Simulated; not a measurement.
Theory: DFT PBE, scalar-relativistic, plane waves, PAW. All cells share a 420 eV cutoff and Γ-centred k meshes spaced at most about 0.3 Å⁻¹ (about 0.25 or finer for metals, 2π included). No spin polarisation.

Temperature and zero-point effects are left out.

Question: Order these relaxed structures of TiGeRu4 by energy, lowest first, with the energy over the lowest of them.
A.

Space group P-6m2 (No. 187). a = 2.823 Å, b = 2.823 Å, c = 12.577 Å, α = 90.00°, β = 90.00°, γ = 120.00°
| atom | site | symmetry | x | y | z |
| --- | --- | --- | --- | --- | --- |
| Ti | 1b | -6m2 | 0.0000 | 0.0000 | 0.5000 |
| Ge | 1a | -6m2 | 0.0000 | 0.0000 | 0.0000 |
| Ru | 2i | 3m. | 0.6667 | 0.3333 | 0.1565 |
| Ru | 2h | 3m. | 0.3333 | 0.6667 | 0.3275 |

B.

Space group P-6m2 (No. 187). a = 2.845 Å, b = 2.845 Å, c = 12.363 Å, α = 90.00°, β = 90.00°, γ = 120.00°
```csv
atom,site,symmetry,x,y,z
Ti,1a,-6m2,0.0000,0.0000,0.0000
Ge,1d,-6m2,0.3333,0.6667,0.5000
Ru,2h,3m.,0.3333,0.6667,0.1703
Ru,2g,3m.,0.0000,0.0000,0.3431
```

C.

Space group Pmmm (No. 47). a = 2.836 Å, b = 3.868 Å, c = 7.868 Å, α = 90.00°, β = 90.00°, γ = 90.00°
```csv
atom,site,symmetry,x,y,z
Ti,1a,mmm,0.0000,0.0000,0.0000
Ge,1h,mmm,0.5000,0.5000,0.5000
Ru,2q,mm2,0.0000,0.0000,0.3302
Ru,2t,mm2,0.5000,0.5000,0.1767
```

D.

Space group P4/mmm (No. 123). a = 3.003 Å, b = 3.003 Å, c = 9.489 Å, α = 90.00°, β = 90.00°, γ = 90.00°
```tsv
atom	site	symmetry	x	y	z
Ti	1a	4/mmm	0.0000	0.0000	0.0000
Ge	1d	4/mmm	0.5000	0.5000	0.5000
Ru	2h	4mm	0.5000	0.5000	0.1580
Ru	2g	4mm	0.0000	0.0000	0.3482
```

Answer: D (0 meV/atom), C (20 meV/atom), B (84 meV/atom), A (129 meV/atom). Counting Ru or Ti atoms around Ge (for each partner element, those within 1.25 times its shortest distance or 1.15 times the sum of covalent radii, where it is the nearest in units of that sum or under 1.3): D has Ge 8; C has Ge 10; B has Ge 6; A has Ge 6. All come from invented guesses. The lowest form computed is the arrangement of D in a distorted form (Pmma), 19 meV/atom below it.

The k mesh leaves some 4 meV/atom of noise in the energy of each metallic cell. Cells relaxed within their symmetry can be saddle points. Some structure types and database cells were kept out of the candidates from the start, so a known form may be missing.
